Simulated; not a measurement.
An input:

```yaml
crystal:
  lattice:
    - [0.0, 1.9826728723, 1.9826728723]
    - [1.9826728723, 0.0, 1.9826728723]
    - [1.9826728723, 1.9826728723, 0.0]
  atoms:
    - { symbol: Re, position: [0.0, 0.0, 0.0] }
hamiltonian:
  xc: blyp
  pseudopotentials:
    kind: paw
    paw:
      Re: "pseudopotentials/Re.paw"
basis:
  ecutwfc: 420
  fft_grid_basis: typed
kpoints:
  mp_grid: { grid: [22, 22, 22], shift: [0, 0, 0] }
magnetization:
  spin_polarized: false
scf:
  occupations: { method: fermi_dirac, width: 0.1 }
```

Terminal output

```
Engine: dft, x86_64-unknown-linux-gnu
Pseudopotentials: kind: paw
Pseudopotential: Re, paw, valence charge 15, recommended cutoff 420 eV (normal) 
Functional definition: BLYP
  parameter beta = 0.0042
  parameter a = 0.04918
  parameter b = 0.132
  parameter c = 0.2533
  parameter d = 0.349
  exchange = b88_x(beta = beta)
  correlation = lyp_c(a = a, b = b, c = c, d = d)
Crystal: 1 atoms, lattice volume = 15.588 Å³
Basis set: ecut = 420 eV, 307 PW (Γ), exchange–correlation on 40×40×40 points (8 copies of the dense FFT grid, shifted against one another)
Bands: 12, of which v1, the nominal top of the filled ones, is band 8 counted from 1 (7 counted from 0)
Symmetry: 48 space group operations
Space group: Fm-3m (ITA 225), of the structure as read, at distance tolerance 2.5e-5 Å
k-points: 328 of 10648
Non-local potential: Re, projectors of the file, l = 0: 3, l = 1: 2, l = 2: 2, l = 3: 1
PAW form: soft (Blöchl's): semilocal exchange-correlation on the pseudo side does not see the compensation charge
PAW frozen core: Re, regenerated for the run's functional, and the local potential with it (the file was generated under x = pbe(κ = 0.804, μ = 0.2195149727645171), c = pbe(β = 0.06672455060314922))
PAW one-centre angular grid: Re, 590 points (default); XC on 64 Gauss nodes
Initial density: superposition of atomic densities (neutral atoms: chi_scale 0, normalization atom), corrected by the library's trained network
Initial wavefunctions: pseudopotential atomic-orbital guess
Functional: x = b88, c = lyp
SCF iter   1: F=—  HF=-10892.500314 eV  |F-HF|=—  |Δ(HF+E_count)|=         —  Δρ=1.46e-2  dr2=2.94e-2  ethr=1.77e-3  ⟨swp⟩=5.0  Hψ=20694  notcnv=0
SCF iter   2: F=—  HF=-10892.491568 eV  |F-HF|=—  |Δ(HF+E_count)|=   8.75e-3  Δρ=4.65e-3  dr2=1.09e-3  ethr=1.96e-4  ⟨swp⟩=2.7  Hψ=8705  notcnv=0
SCF iter   3: F=—  HF=-10892.491918 eV  |F-HF|=—  |Δ(HF+E_count)|=   3.49e-4  Δρ=1.83e-3  dr2=1.46e-4  ethr=7.24e-6  ⟨swp⟩=1.1  Hψ=3988  notcnv=0
SCF iter   4: F=—  HF=-10892.492024 eV  |F-HF|=—  |Δ(HF+E_count)|=   1.06e-4  Δρ=1.17e-4  dr2=4.42e-7  ethr=9.72e-7  ⟨swp⟩=2.8  Hψ=6199  notcnv=0
SCF iter   5: F=—  HF=-10892.492026 eV  |F-HF|=—  |Δ(HF+E_count)|=   1.98e-6  Δρ=7.16e-6  dr2=4.02e-9  ethr=2.95e-9  ⟨swp⟩=2.0  Hψ=5374  notcnv=0
SCF iter   6: F=-10892.492026 eV  HF=-10892.492026 eV  |F-HF|=3.38e-10  |Δ(HF+E_count)|=   6.88e-9  Δρ=1.66e-6  dr2=1.83e-10  ethr=2.68e-11  ⟨swp⟩=1.0  Hψ=11535  notcnv=0
SCF 1 converged in 6 iterations: F = -10892.492026 eV  dr2 = 1.83e-10
SCF converged after 6 iterations
Free energy (F): -10892.492026 eV
Harris-Foulkes:  -10892.492026 eV  (|F-HF|=3.38e-10)
Internal energy: -10892.461089 eV  (E = F + TS)
E sigma→0 (E₀):  -10892.476558 eV
Entropy (-TS):   -0.030937 eV (-30.937 meV/atom)
Fermi energy:    23.187157 eV
--- Per-component energies (eV) ---
  E_band       = -85.671776
  E_kinetic    = 539.424298
  E_local      = -809.031366  (includes V_loc(G=0)·N_el)
  E_nonlocal   = 49.086137
  E_hartree    = 287.681949
  E_xc         = -398.525139
  E_vxc        = -297.270224  (∫ρ·V_xc dr)
  E_paw        = -8688.212950  (= ΣΔE_a)
  E_vpaw       = -143.244440  (= ΣTr[D̂ρ^β])
  E_aug_tail   = -0.000076  (compensation charges beyond the density's cutoff)
  E_ewald      = -1873.050719
  E_core_change = 0.166779  (= ΣΔE_core)
  E_smearing   = -0.030937  (= −TS)
  E_closure    = 0.000000  (closes the sum)
  Σ components = -10892.492026   (vs F -10892.492026, Δ=0.00e0)
```

Timing: the run behind this took 0.91 s of wall time on 2 threads of Intel Xeon 6975P-C (Granite Rapids). The host was shared, and the program was a development build.
